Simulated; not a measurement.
# IrO2: the cost of one run

Program: an electronic-structure code. Level of theory: DFT PBEsol, scalar-relativistic. These are calculated values, not measurements.

### Step 1. The structure to begin with

Symmetry: P4_2/mnm, No. 136, tetragonal system. Conventional cell: a = 4.499 Å, b = 4.499 Å, c = 3.146 Å, α = 90.00°, β = 90.00°, γ = 90.00°. Around Ir (site symmetry mmm) lie 6 O at 1.98 Å. Around O (site symmetry m2m) lie 3 Ir at 1.98 Å.

Structure file:

```cif
data_structure
_symmetry_space_group_name_H-M 'P 1'
_symmetry_Int_Tables_number 1
_cell_length_a 4.4990
_cell_length_b 4.4990
_cell_length_c 3.1460
_cell_angle_alpha 90.000
_cell_angle_beta 90.000
_cell_angle_gamma 90.000
_cell_volume 63.68
loop_
_atom_site_label
_atom_site_type_symbol
_atom_site_fract_x
_atom_site_fract_y
_atom_site_fract_z
_atom_site_occupancy
Ir1 Ir 0.00000 0.00000 0.00000 1
Ir2 Ir 0.50000 0.50000 0.50000 1
O1 O 0.31100 0.31100 0.00000 1
O2 O 0.18900 0.81100 0.50000 1
O3 O 0.68900 0.68900 0.00000 1
O4 O 0.81100 0.18900 0.50000 1
```

Atoms are numbered in the order of the input: Ir1, Ir2, O3, O4, O5, O6.

### Step 2. After the deformation

Space group P4_2/mnm before, P4_2/mnm after.

### Step 3. LAPW, all electrons

input.yaml

```yaml
crystal:
  lattice:
    - [4.54399, 0.0, 0.0]
    - [0.0, 4.54399, 0.0]
    - [0.0, 0.0, 3.146]
  atoms:
    - { symbol: Ir, position: [0.0, 0.0, 0.0] }
    - { symbol: Ir, position: [0.5, 0.5, 0.5] }
    - { symbol: O, position: [0.311, 0.311, 0.0] }
    - { symbol: O, position: [0.189, 0.811, 0.5] }
    - { symbol: O, position: [0.689, 0.689, 0.0] }
    - { symbol: O, position: [0.811, 0.189, 0.5] }
kpoints:
  mp_grid: { grid: [8, 8, 11] }
  band_path:
    path:
      - [0.0, 0.0, 0.0]
      - [0.0, 0.5, 0.0]
      - [0.5, 0.5, 0.0]
      - [0.0, 0.0, 0.0]
      - [0.0, 0.0, 0.5]
      - [0.0, 0.5, 0.5]
      - [0.5, 0.5, 0.5]
      - [0.0, 0.0, 0.5]
      - [0.0, 0.5, 0.0]
    npoints: 5
scf:
  occupations: { method: fermi_dirac, width: 0.05 }
hamiltonian:
  xc: pbesol
  pseudopotentials: { kind: all_electron, lapw: { basis_error: 0.0005 } }
output:
  forces: true
  stress: true
  eigenvalues: true
```

Command:

```console
> dft run input.yaml --threads 2 --pin off --max-ram 8192MiB --backend cpu --events-out ev --progress --plain --runs-dir out
```

What time and memory should one allow on 2 threads of Arm Neoverse V2, shared host?

About 2.7 min, with a peak of 1.7 GiB.
